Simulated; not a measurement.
Method: DFT PBE, scalar-relativistic, plane waves, PAW. Settings: cutoff 420 eV, Γ-centred meshes spaced at most about 0.3 Å⁻¹, and about 0.25 Å⁻¹ or finer for metals (2π included), Gaussian smearing. No spin polarisation in the final relaxations.

All energies are static (0 K, no zero-point motion).

Two forms of Sn3TeO2 were relaxed alike.

A.

```
Sn Te O
1.0
     5.20883    0.00000    0.00000
    -2.60442    4.51098    0.00000
     0.00000    0.00000    6.33196
Sn Te O
3 1 2
Direct
  0.00000 0.00000 0.50000
  0.33333 0.66667 0.00000
  0.33333 0.66667 0.50000
  0.00000 0.00000 0.00000
  0.66667 0.33333 0.39347
  0.66667 0.33333 0.60653
```

B.

```
Sn Te O
1.0
     6.63486    0.00000    0.00000
    -3.31743    5.74596    0.00000
     0.00000    0.00000    3.35558
Sn Te O
3 1 2
Direct
  0.50000 0.00000 0.00000
  0.00000 0.50000 0.00000
  0.50000 0.50000 0.00000
  0.00000 0.00000 0.50000
  0.66667 0.33333 0.50000
  0.33333 0.66667 0.50000
```

Task: Which is lower in energy, and by how much?

Result: B is lower, by 0.48 eV/atom. A has space group P-6m2 (No. 187), 24.8 Å³/atom and no gap on its mesh; B has space group P6/mmm (No. 191), 21.3 Å³/atom and no gap. The shortest distance is 1.35 Å (O–O) in A and 2.55 Å (Sn–O) in B. A holds O–O pairs (shortest 1.35 Å, as in superoxide); in B the shortest O–O distance is 3.36 Å. The denser one is the lower, and pressure would at first widen the difference. In A, Sn on its first site has 3 Sn at 3.01 Å, 6 O at 3.08 Å and 2 Te at 3.17 Å; Te is surrounded by 5 Sn at 3.01–3.17 Å; O has 1 O at 1.35 Å and 6 Sn at 3.08 Å; 2 more sites not described. In B, Sn has 4 O at 2.55 Å, 6 Sn at 3.32–3.36 Å and 4 Te at 3.72 Å; around Te lie 2 Te at 3.36 Å, 12 Sn at 3.72 Å and 6 O at 3.83 Å; O is surrounded by 6 Sn at 2.55 Å, 2 O at 3.36 Å, 3 O at 3.83 Å and 3 Te at 3.83 Å. Both come from invented guesses.

Spin–orbit coupling, which can matter for Te, is left out. Cells relaxed within their symmetry can be saddle points.

Of two of the runs behind this (PBE cell relaxation; inputs of 6 atoms), the shorter needed 57 s of wall time and the longer 5.4 min, on one thread of Arm Neoverse V2. Launch command: `dft run input.yaml --threads 1 --pin off --max-ram 2560MiB --backend cpu --events-out ev --progress --plain --runs-dir out`. The hosts were shared with other jobs. The program was a development build.
